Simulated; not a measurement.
Theory: DFT PBE, scalar-relativistic, plane waves, PAW. All cells share a 420 eV cutoff and Γ-centred k meshes spaced at most about 0.3 Å⁻¹ (about 0.25 or finer for metals, 2π included). No spin polarisation in the final relaxations.

All energies are static (0 K, no zero-point motion).

Two forms of Ge₃SbSe were relaxed alike.

A.

```cif
data_structure
_symmetry_space_group_name_H-M 'Cmmm'
_symmetry_Int_Tables_number 65
_cell_length_a 5.5513
_cell_length_b 11.1370
_cell_length_c 5.2598
_cell_angle_alpha 90.000
_cell_angle_beta 90.000
_cell_angle_gamma 90.000
_cell_volume 325.19
loop_
_atom_site_label
_atom_site_type_symbol
_atom_site_symmetry_multiplicity
_atom_site_Wyckoff_symbol
_atom_site_fract_x
_atom_site_fract_y
_atom_site_fract_z
_atom_site_occupancy
Ge1 Ge 4 i 0.00000 0.24777 0.00000 1
Ge2 Ge 2 c 0.50000 0.00000 0.50000 1
Sb1 Sb 2 a 0.00000 0.00000 0.00000 1
Se1 Se 2 b 0.50000 0.00000 0.00000 1
```

B.

```cif
data_structure
_symmetry_space_group_name_H-M 'Pm-3m'
_symmetry_Int_Tables_number 221
_cell_length_a 5.1574
_cell_length_b 5.1574
_cell_length_c 5.1574
_cell_angle_alpha 90.000
_cell_angle_beta 90.000
_cell_angle_gamma 90.000
_cell_volume 137.18
loop_
_atom_site_label
_atom_site_type_symbol
_atom_site_symmetry_multiplicity
_atom_site_Wyckoff_symbol
_atom_site_fract_x
_atom_site_fract_y
_atom_site_fract_z
_atom_site_occupancy
Ge1 Ge 3 d 0.50000 0.00000 0.00000 1
Sb1 Sb 1 b 0.50000 0.50000 0.50000 1
Se1 Se 1 a 0.00000 0.00000 0.00000 1
```

Question: Which is lower in energy, and by how much?

Answer: B is lower, by 46 meV/atom. A has space group Cmmm (No. 65), 32.5 Å³/atom and no gap on its mesh; B has the antiperovskite type, space group Pm-3m (No. 221), 27.4 Å³/atom and no gap. The denser one is the lower, and pressure would at first widen the difference. Even the lower one lies +0.59 eV/atom against the reference forms of the elements (uncorrected), so neither is stable at this level. In A, around Ge on a site of symmetry m2m lie 1 Sb at 2.76 Å, 2 Ge at 2.78 Å and 1 Se at 2.81 Å; Sb has 2 Ge at 2.76 Å and 2 Se at 2.78 Å; around Se lie 2 Ge at 2.63 Å, 2 Sb at 2.78 Å and 2 Ge at 2.81 Å; 1 more site not described. In B, Ge is surrounded by 2 Se at 2.58 Å, 4 Sb at 3.65 Å and 8 Ge at 3.65 Å; around Sb lie 12 Ge at 3.65 Å (long contacts); around Se lie 6 Ge at 2.58 Å. Both come from invented guesses. A third cell relaxed alike, in P4mm, lies 0.33 eV/atom below the lower of the two.

These runs have no spin–orbit coupling, which can matter for Sb. Cells relaxed within their symmetry can be saddle points.

Run times: 3 of the runs behind this (PBE cell relaxation; inputs of 5 atoms) took 27 s to 4.8 min of wall time each, on one thread of Arm Neoverse V2. Launch command: `dft run input.yaml --threads 1 --pin off --max-ram 2560MiB --backend cpu --events-out ev --progress --plain --runs-dir out`. The hosts were shared with other jobs. The program was a development build.
